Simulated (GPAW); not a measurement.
The system is CeN.

```xyz
2
Lattice="0.0000 2.5055 2.5055 2.5055 0.0000 2.5055 2.5055 2.5055 0.0000" Properties=species:S:1:pos:R:3 pbc="T T T"
Ce    2.5055    2.5055    2.5055
N     0.0000    0.0000    0.0000
```

The cell was built by a generator and isn't the measured one.

Base run:

| Quantity | Value |
| --- | --- |
| Program | GPAW 26.7.0 |
| Functional | LDA |
| Potentials or basis | the program's PAW data sets (release 1.2.1) made for this functional |
| Cutoff | 800 eV |
| Basis | pw |
| k mesh | 7 × 7 × 7 |
| Occupations | gaussian, width 0.05 eV |
| Spin | collinear spin, zero start |
| Starting moments | [0.0, 0.0] μB |
| Hubbard terms | Ce f U = 4 eV |

Its results: band gap on the k mesh none (metal or under the smearing width); pressure -7.2 GPa; net moment 0.00 μB per cell.

The run is repeated on the same cell with these changes: hubbard terms from Ce f U = 4 eV to Ce f U = 5 eV. What comes out?

Band gap on the k mesh none (metal or under the smearing width); pressure -7.7 GPa; net moment 0.00 μB per cell.

Caveats: one-centre terms of the f shell are cut off; the magnetic or orbital state may not be the lowest; spin-orbit coupling is left out, which moves the levels of the heavy elements.

Of two timed runs behind this (LDA+U single point; inputs of 2 atoms), the shorter took 30 s of wall time and the longer 33 s, on one thread of Intel Xeon Platinum 8375C (Ice Lake). The hosts were shared with other jobs, which can slow a run.
